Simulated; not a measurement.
## A free-standing layer: PtSeO (1T layer)

A guessed layer is relaxed in its plane on PAW files, symmetry kept. The start:

```xyz
3
Lattice="3.4816 0.0000 0.0000 -1.7408 3.0152 0.0000 0.0000 0.0000 22.0000" Properties=species:S:1:pos:R:3 pbc="T T T"
Pt    0.0000    0.0000   11.0000
O     0.0000    2.0101   12.5360
Se    1.7408    1.0051    9.4640
```

Computed with an electronic-structure code; functional PBE, scalar-relativistic. Settings: a Γ-centred 15×15×1 k mesh, Fermi–Dirac smearing of 0.03 eV, no spin polarisation. Methods: LAPW: all electrons, basis error target 1 meV/atom; PAW: frozen-core files, cutoff 420 eV.

The relaxation takes a 15×15×1 mesh and no images along the normal. Single points take 16 Å of vacuum and a dipole correction. Whether the layer is stable against distortions or other structures wasn't tested.

Spin–orbit coupling is left out, which matters for the heavy atoms. Where bands touch without spin–orbit coupling, it can open a gap.

(1) What geometry does it relax to?

(2) What are its gap and its levels against the vacuum?

(3) How does its energy compare with the elements (O O2 gas, Pt fcc, Se trigonal Se)?

(4) A field of 0.2 V/Å is applied along the normal, atoms held. What follows?

(5) Both vectors of the plane are scaled by 0.97, heights and fractions held. What does LAPW give?

Answers

(1) a = 3.482 Å, 2.246 Å between the outer atoms, shortest distance 2.220 Å. LAPW, relaxing on from there, ends at a = 3.482 Å. The cell:
```xyz
3
Lattice="3.4816 0.0000 0.0000 -1.7408 3.0151 0.0000 0.0000 0.0000 18.2455" Properties=species:S:1:pos:R:3 pbc="T T T"
Pt    0.0000    0.0000    9.3025
O     0.0000    2.0101   10.2455
Se    1.7408    1.0050    8.0000
```

(2) LAPW: gap 0.84 eV, valence top 7.62 eV below the vacuum level of the top face, vacuum step 2.74 eV. PAW: gap 0.84 eV, valence top 7.62 eV below the vacuum level of the top face, vacuum step 2.73 eV.

(3) It lies at -0.206 eV/atom by LAPW and -0.209 eV/atom by PAW. PBE lacks dispersion, which leaves layered or molecular solids underbound, be they references or the compound itself.

(4) LAPW finds an induced dipole of 0.0459 e·Å a cell (PAW 0.0458), that is 3.96 Å for 4πα over the area, against 2.25 Å between the outer atoms; the gap is 0.82 eV (PAW 0.82 eV).

(5) The energy rises by 39.2 meV/atom, the mean stress in the plane is 6.4 N/m (positive in compression), and the sheet is: gap 0.85 eV, valence top 7.56 eV below the vacuum level of the top face, vacuum step 2.77 eV. Read as harmonic, ΔE/(A·ε²) = C11 + C12 ≈ 200 N/m with the atoms clamped, a rough figure, since a strain of this size isn't harmonic.

Time and hardware: 8 timed runs behind this (inputs of 3 atoms) needed 17 s to 7.5 min of wall time each (median 2.9 min), on one thread of Arm Neoverse V2. Launch command: `dft run input.yaml --threads 1 --pin off --max-ram 3584MiB --backend cpu --events-out ev --progress --plain --runs-dir out`. The hosts were shared, so the times are rough. The program was a development build.
